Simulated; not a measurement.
Method: DFT PBE, scalar-relativistic, plane waves, PAW, and for the lanthanide a 4f-in-core norm-conserving potential. All cells share a 690 eV cutoff and Γ-centred k meshes spaced at most about 0.3 Å⁻¹ (2π included). No spin polarisation.

Each guess is relaxed in cell and atoms at zero pressure, on a coarse mesh first where it starts far from rest and then on a converged one. The steps can't lower the symmetry of the start, but it can rise. Energies are static (0 K, no zero-point motion).

Two unrelaxed guesses for RbHoBr4:

A.

```
Rb Ho Br
1.0
     4.95760    0.00000    0.00000
    -2.47880    4.29341    0.00000
     0.00000    0.00000   10.16891
Rb Ho Br
1 1 4
Direct
  0.00000 0.00000 0.00000
  0.00000 0.00000 0.50000
  0.00000 0.00000 0.74028
  0.00000 0.00000 0.25972
  0.33333 0.66667 0.50000
  0.66667 0.33333 0.50000
```

B.

```
Rb Ho Br
1.0
     5.05059    0.00000    0.00000
     0.00000    5.05059    0.00000
     0.00000    0.00000    7.25769
Rb Ho Br
1 1 4
Direct
  0.50000 0.50000 0.50000
  0.00000 0.00000 0.00000
  0.50000 0.00000 0.76315
  0.00000 0.50000 0.23685
  0.50000 0.00000 0.23685
  0.00000 0.50000 0.76315
```

Question: Do they relax into the same structure? If not, which is lower?

Answer: No. B ends lower, by 188 meV/atom. A: P6/mmm at 36.1 Å³/atom → P6/mmm at 48.7 Å³/atom; B: P4/mmm at 30.9 Å³/atom → P4/mmm at 34.4 Å³/atom. Counting Br atoms around Ho and Rb (those within 1.25 times the shortest such distance or 1.15 times the sum of covalent radii, 1.27 where that leaves under three; a plus sign parts nearer from farther groups), the end of A has Rb 2, Ho 2+6 and the end of B has Rb 8, Ho 8. End of A. Conventional cell: a = 5.371 Å, c = 11.697 Å. Rb is surrounded by 2 Br at 3.09 Å; Ho has 2 Br at 2.76 Å and 6 Br at 3.10 Å; around Br on a site of symmetry 6mm lie 1 Ho at 2.76 Å and 1 Rb at 3.09 Å; 1 more site not described. End of B. Conventional cell: a = 5.012 Å, c = 8.218 Å. Rb has 8 Br at 3.49 Å; Ho has 8 Br at 3.02 Å; Br is surrounded by 2 Ho at 3.02 Å, 5 Br at 3.36–3.54 Å and 2 Rb at 3.49 Å.

Ends held by symmetry can be saddle points. Neither end is the lowest form computed: that has space group P4/mmm (No. 123) and lies 43 meV/atom below the better end.

Some candidate types were left out of the draw beforehand, so a known form may be missing.

The lanthanide is trivalent by construction, without f bands, f moments or other valences.
